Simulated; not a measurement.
Runs of the program on CuO. Symmetry: P4_2/mmc, No. 131, tetragonal system. Conventional cell: a = 3.422 Å, b = 3.422 Å, c = 4.260 Å, α = 90.00°, β = 90.00°, γ = 90.00°. Cu (site symmetry mmm) is surrounded by 4 O at 2.02 Å. O (site symmetry -4m2) has 4 Cu at 2.02 Å and 2 O at 2.13 Å as nearest neighbours. Measurements of this composition are mostly on another form, of space group No. 15.

```tsv
task	level	potentials or basis	U	cell	k mesh	cutoff (eV)	hubbard projectors	double counting	points for each segment of the path	gap on the mesh (eV)	pressure (GPa)	relaxed volume (Å³/atom)
relaxation of cell and atoms	LDA+U	built-in PAW	Cu d U = 4.5 eV	relaxed	8 × 8 × 6	420	ortho-atomic (the default)	fll (the default)	-	none	0.0	(a)
relaxation of cell and atoms	r2SCAN+D3(BJ)	built-in PAW	-	relaxed	8 × 8 × 6	500	-	-	-	none	0.0	10.59
single point	PBE	built-in PAW	-	as given	8 × 8 × 6	500	-	-	-	none	-2.8	-
band structure	PBE	JTH PAW	-	as given	8 × 8 × 6	1380	-	-	14	none	-2.7	-
density of states	PBE	built-in PAW	-	as given	8 × 8 × 6	420	-	-	-	none	-2.8	-
phonons	PBEsol	built-in PAW	-	as given	7 × 7 × 5	420	-	-	-	none	-	-
```

Alike in all rows: no spin polarisation; smearing fermi-dirac 0.05 eV.

**Question.** Estimate the missing entries.

**Answer.** (a) 10.39.

Caveats: the run has no spin polarisation; semilocal functionals often make such compounds metallic where correlation or magnetic order opens a gap, which also shifts bond lengths (some runs); the PAW data sets come from PBE, with cores solved anew for the run's functional, which leaves a small shift of forces and pressure (some runs); the volume moved by over 15 % (some runs); the plane-wave basis is chosen anew once the cell has moved, so the energies of steps on either side of that aren't comparable (some runs); the electronic state changed during the relaxation (some runs); U without spin polarisation on a metal has little footing (some runs).

A gap of «none» marks a metal or a gap under the smearing width.

Cost: 6 timed runs behind this took 2.8 to 73 s of wall time each (median 31 s), on 2 threads of Arm Neoverse V1. For example: PBE single point (4 atoms), 2.8 s; PBEsol phonon run, 30 s; PBE band structure (4 atoms), 32 s; LDA+U cell relaxation (4 atoms), 40 s; r2SCAN+D3(BJ) cell relaxation (4 atoms), 73 s. Launch command: `dft run input.yaml --threads 2 --pin off --max-ram 5632MiB --backend cpu --events-out ev --progress --plain --runs-dir out`. Each time covers all that its run computed. The hosts were shared, so the times are rough. The program was a development build.
